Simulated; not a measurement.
The cell below belongs to a search over invented structures; it isn't taken from experiment.

Input and command of a plane-wave DFT calculation:

```yaml
crystal:
  lattice:
    - [0.0, 2.52534877, 7.57524886]
    - [1.77437351, 0.0, 7.57524886]
    - [1.77437351, 2.52534877, 0.0]
  atoms:
    - { symbol: Re, position: [0.0, 0.0, 0.0], spin: 1.0 }
    - { symbol: Se, position: [0.33403501, 0.33403501, 0.66596499] }
    - { symbol: Se, position: [0.66596499, 0.66596499, 0.33403501] }
basis:
  ecutwfc: 420
kpoints:
  mp_grid: { grid: [5, 5, 5] }
hamiltonian:
  xc: pbe
scf:
  occupations: { method: gaussian, width: 0.15 }
  lower_state_search: "off"
output:
  forces: true
  stress: true
  eigenvalues: true
  populations: true
magnetization:
  spin_polarized: true
relax:
  adjacent_minimum: "off"
  f_tol: 0.08
  max_steps: 16
  cell: { stress_tol: 0.8 }
```

```bash
dft run input.yaml --threads 1 --pin off --max-ram 2560MiB --backend cpu --events-out ev --progress --plain --runs-dir out
```

Processor: Intel(R) Xeon(R) Processor @ 2.70GHz, 1 thread, on a host shared with other jobs.

Question: How long does it run, and how much memory does it take?

Answer: About 70 s, peak memory 0.44 GiB. It solves 29 bands at 27 k points (after reduction by symmetry) with about 1199 plane waves (on the last cell), in 104 SCF iterations over 10 ionic steps.
